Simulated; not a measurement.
## AlO2: rattling a relaxed structure

Level of theory: DFT PBE, scalar-relativistic, plane waves, PAW. Plane waves to 420 eV, a k mesh through Γ of 10×10×10 on the computed 6-atom cell and Gaussian smearing (0.10 eV); collinear spin from starting moments 0 0 0.46 0.46 0.46 0.46 μB.

The cell below (6 atoms, Pn-3m (No. 224)) is relaxed within its symmetry. It is a trial structure, and others of AlO2 can lie lower.

```
Al O
1.0
     4.08188    0.00000    0.00000
     0.00000    4.08188    0.00000
     0.00000    0.00000    4.08188
Al O
2 4
Direct
  0.00000 0.00000 0.00000
  0.50000 0.50000 0.50000
  0.25000 0.25000 0.25000
  0.25000 0.75000 0.75000
  0.75000 0.75000 0.25000
  0.75000 0.25000 0.75000
```

For the test it was strained at random by about 1.5 %, the atoms were moved at random (σ = 0.10 Å), and all was relaxed without symmetry on a coarse k mesh with 0.1 eV smearing.

For metals, differences of a few meV/atom aren't resolved.

Problem. What happens?

Solution. It returns to Pn-3m (No. 224), within 1 meV/atom of the start's energy. No instability shows in this cell, though one random start can't exclude a very soft mode.

Cost: 3 runs of about 3 core-minutes in all, on Intel Xeon 6975P-C (Granite Rapids) (shared hosts).